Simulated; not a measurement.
Trial structure of HfSn₂Se₆, not yet relaxed:

```
Hf Sn Se
1.0
     6.62390    0.00000    0.00000
    -3.31195    5.73646    0.00000
     0.00000    0.00000    6.45618
Hf Sn Se
1 2 6
Direct
  0.00000 0.00000 0.00000
  0.66667 0.33333 0.00000
  0.33333 0.66667 0.00000
  0.33333 0.33333 0.75710
  0.00000 0.66667 0.75710
  0.66667 0.00000 0.75710
  0.00000 0.33333 0.24290
  0.66667 0.66667 0.24290
  0.33333 0.00000 0.24290
```

Theory: DFT PBE, scalar-relativistic, plane waves, PAW. Cutoff 420 eV; k points 3×3×4 on the computed 9-atom cell (Γ-centred); Gaussian smearing, width 0.10 eV; no spin polarisation.

The zero of energy is the elements' standard structures at the same level; no fitted shifts are applied. The references include grey tin.

Task: What does a single point on this coarse mesh give?

Result: The pressure is 2.2 GPa (the mean over three directions, positive in compression), the largest force is 0.26 eV/Å, and the energy is −0.60 eV/atom against the elements. The shortest distance is 2.71 Å.

Task: Is it a good guess?

Result: A fair one: relaxing gains under 0.03 eV/atom in 10 ionic steps and ends at −0.613 eV/atom on the finer mesh. The symmetry stays P-31m (No. 162). The volume per atom grows by 12.1 %, from 27.3 to 30.5 Å³. The shortest distance goes from 2.71 Å (Hf–Se and Sn–Se) to 2.72 Å (Hf–Se). Conventional cell: a = 6.687 Å, c = 7.098 Å. Hf has 6 Se at 2.72 Å; around Sn lie 6 Se at 2.74 Å; Se is surrounded by 1 Hf at 2.72 Å and 2 Sn at 2.74 Å.

The last run used a 6×6×6 mesh for its 9-atom cell and Gaussian smearing of 0.02 eV. No dispersion correction is applied, so the spacing and binding between layers, chains or molecules are poorly described. Spin–orbit coupling, which can matter for Hf, is left out. The reference form of Se is held partly by dispersion forces, which this level lacks. The relaxation can't lower the symmetry of the start, and the grade says only how near the guess is to its own end. Symmetry constrained the relaxation, so the result can be a saddle point. Another cell of HfSn2Se6 relaxed alike, in P-3m1, lies 60 meV/atom lower, so this cell isn't the stable form at this level.

Wall time of the runs with 9 atoms in the input, where recorded: PBE single point, 13 s; PBE cell relaxation (3 runs), 2.1 to 8 min each. They ran on one thread of Intel Xeon at 2.7 GHz. Launch command: `dft run input.yaml --threads 1 --pin off --max-ram 2560MiB --backend cpu --events-out ev --progress --plain --runs-dir out`. Each time covers all that its run computed. The hosts were shared with other jobs. The program was a development build.
